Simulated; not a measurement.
## Pressure against volume: CuO

Space group F-43m (No. 216). a = 4.524 Å, b = 4.524 Å, c = 4.524 Å, α = 90.00°, β = 90.00°, γ = 90.00°
```json
{"atom": "Cu", "site": "4a", "symmetry": "-43m", "x": "0.0000", "y": "0.0000", "z": "0.0000"}
{"atom": "O", "site": "4d", "symmetry": "-43m", "x": "0.2500", "y": "0.2500", "z": "0.7500"}
```

The runs use the primitive cell with vectors (0.000, 2.262, 2.262), (2.262, 0.000, 2.262), (2.262, 2.262, 0.000) Å, to which the k mesh refers.

The cell was built from the zincblende type and relaxed in the same program, and has space group F-43m; it needn't be a known or the stable phase.

Levels of theory: DFT, PBE, all-electron LAPW, scalar-relativistic; DFT, PBE, PAW with the program's default frozen-core files, scalar-relativistic.

For LAPW: a Γ-centred 16×16×16 k mesh, Fermi–Dirac smearing of 0.05 eV, basis error target 1 meV/atom, no spin polarisation. PAW takes a cutoff of 420 eV at this cell. The runs share mesh, smearing and spin set-up. Plane-wave (PAW) pressures include the program's estimate of the Pulay term.

The cell above is scaled evenly, with fractional coordinates and shape held.

Question: Estimate the equilibrium volume and bulk modulus that all-electron LAPW gives for this fixed shape.

Answer: V0 = 11.57 Å³/atom, B0 = 137 GPa, B0′ = 4.7, from a third-order Birch–Murnaghan fit to these pressures:
| V/V(cell) | V (Å³/atom) | P, LAPW (GPa) | P, PAW (GPa) |
| --- | --- | --- | --- |
| 0.9405 | 10.882 | 9.77 | 9.75 |
| 0.9700 | 11.224 | 4.54 | 4.51 |
| 1.0000 | 11.571 | 0.05 | 0.01 |
| 1.0300 | 11.918 | -3.74 | -3.77 |
| 1.0600 | 12.265 | -6.94 | -6.96 |

PAW's V0 lies -0.02 % from the all-electron value and its B0 0.1 %. Symmetry fixes shape and coordinates here, so this is the relaxed modulus.

Timing: 10 timed runs behind this (inputs of 2 atoms) took 4.9 to 57 s of wall time each (median 31 s), on one thread of AMD EPYC 7R43 (Zen 3). Launch command: `dft run input.yaml --threads 1 --pin off --max-ram 2048MiB --backend cpu --events-out ev --progress --plain --runs-dir out`. The hosts were shared, so the times are rough. The program was a development build.
